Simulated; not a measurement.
## Charge transition levels of Al started on a Si site next to H started midway between two neighbours in β-Si3N4 (first site at 0.232, 0.406, 0.417 in fractions of the cell)

Supercell of 43 atoms (a = 7.625 Å, b = 7.625 Å, c = 8.731 Å, α = 90.00°, β = 90.00°, γ = 120.00°), the single k point (¼, ¼, ¼) without its symmetry partners, the program with PAW and plane waves, without spin–orbit coupling. Each charge state was relaxed with PBEsol; other functionals are single points on PBEsol atoms; where several starts ran, each row takes the lowest. The valence top and gap of the host come from its small cell on a dense mesh, with the band extrema sought between the mesh points, lined up by the mean potential. Energies hold the monopole and alignment terms (assumed dielectric constant 8) and put the Fermi level at the host's valence top.

PBEsol (host gap 4.19 eV):

| charge | energy less that of q = 0 (eV) | moment (μB) | nearest atoms to the placed atom or the middle of the vacant sites (Å) |
| --- | --- | --- | --- |
| 0 | 0.000 | 0 (no spin) | N 1.80, N 1.81, N 1.82, N 1.91 |
| −1 | 4.635 | 1.0 | N 1.84, N 1.84, N 1.84, N 1.84 |

(1) Where do the PBEsol transition levels lie? A level (q/q′) is [E(q′) − E(q)]/(q − q′).

HSE06 (host gap 5.76 eV):

```tsv
charge	energy less that of q = 0 (eV)	moment (μB)	nearest atoms to the placed atom or the middle of the vacant sites (Å)
0	0.000	0 (no spin)	N 1.80, N 1.81, N 1.82, N 1.91
−1	5.706	1.0	N 1.84, N 1.84, N 1.84, N 1.84
```

(2) Where do the HSE06 transition levels lie? A level (q/q′) is [E(q′) − E(q)]/(q − q′).

(3) By HSE06 the formation energies against the elements at the valence top are 0.01 eV (q = 0), 5.72 eV (q = −1). Which of these states is stable with the Fermi level 2.88 eV above the valence top?

A level within a few tenths of an eV of an edge may be shallow, or near the edge only because that functional's gap is too small. A cell of this size at one k point can't place a shallow carrier.

Semilocal functionals tend to spread a hole or an electron that a hybrid traps, and a hybrid on PBEsol atoms lacks the distortion that traps it.

Each state relaxed from few starts and may have missed a lower structure; the structure can change with the charge, also beyond the atoms listed.

A level outside the gap means that one of its two charge states isn't stable for a Fermi level in the gap, in this cell.

## Answers

(1) Among the charges computed, from the valence top: (0/−1) at 4.63 eV, above the gap.

(2) Among the charges computed, from the valence top: (0/−1) at 5.71 eV.

(3) E(q) + q·E_F gives 0.01 eV (q = 0), 2.84 eV (q = −1), so q = 0 (charges beyond the list could lie lower).

With the Fermi level at mid-gap, the neutral Al–H pair is clearly favoured over the negative state, as expected for a hydrogen-compensated acceptor. Al brings one valence electron fewer than the Si it replaces, and hydrogen supplies the missing one, so the pair has no acceptor hole left to fill. A further electron must enter a high-lying state, but neither functional establishes a bound acceptor level there.

The one longer Al–N distance in the neutral state suggests that hydrogen binds to that nitrogen, tying up its lone pair and weakening its bond to Al. In the negative state the four distances are equal, so hydrogen has probably left this nitrogen. The unpaired spin could then belong to a nearly atomic hydrogen beside a negatively charged Al centre, or to a conduction-like electron; the distances and total moment can't distinguish them. Without a positive charge state, the calculation doesn't show whether hydrogen also removes hole trapping near the valence band.

Wall time of the runs, where recorded: PBEsol single point (6 runs), 0.7 to 6.9 s each on 7 to 8 threads, plus one NVIDIA GB300 GPU for 2 of the runs; HSE06 single point (7 runs), 2.8 to 74 s each on 2 to 8 threads, plus one NVIDIA GB300 GPU for one of the runs; PBEsol relaxation (2 runs, 43 atoms), 28 to 58 s each on 7 threads. They ran on 2 to 8 threads of Arm Neoverse V2 (where recorded), plus one NVIDIA GB300 GPU for 3 of the runs. Launch command of the longest: `dft run in.yaml --threads 7 --pin off --max-ram 13300MiB --runs-dir r --events-out ev --progress --plain`. This isn't a like-for-like benchmark. Some machines were shared with other jobs. The program was a development build.
